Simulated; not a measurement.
SnS built on the zincblende prototype, relaxed with r2SCAN in a plane-wave code. Space group F-43m (No. 216), cubic; conventional cell a = 6.480 Å, 34.02 Å³ an atom. Around Sn lie 4 S at 2.81 Å; around S lie 4 Sn at 2.81 Å.

The axes x, y and z are those of this cell:
```yaml
crystal:
  lattice:
    - [0.00000, 3.24013, 3.24013]
    - [3.24013, 0.00000, 3.24013]
    - [3.24013, 3.24013, 0.00000]
  atoms:
    - { symbol: Sn, position: [0.00000, 0.00000, 0.00000] }
    - { symbol: S, position: [0.25000, 0.25000, 0.25000] }
```

Unstrained: The HSE06 gap is indirect, 0.471 eV (W to X), below the direct gap of 1.135 eV at X. Meshes: HSE06 6×6×6. Strains are changes of length per length. After each strain the atoms were relaxed again with r2SCAN within the symmetry that the strain leaves, so tilts or polar shifts that break it weren't tested; points keep the names that they have in the unstrained zone. Simulation only: spin-unpolarised, and no claim that this is the phase found in nature.

Task: Apply isotropic +5.93 % on every length. How far does the gap move, against the unstrained cell?

Result: HSE06: the gap goes from 0.471 to 1.034 eV (+0.563 eV).

No spin-orbit coupling is included; it can move band edges with weight on the heavy atoms by tenths of an eV.

Run times: of two timed runs behind this (HSE06 single point; inputs of 2 atoms), the shorter took 59 s of wall time and the longer 1.8 min, on 2 to 4 threads (processor not recorded). The program was a development build.
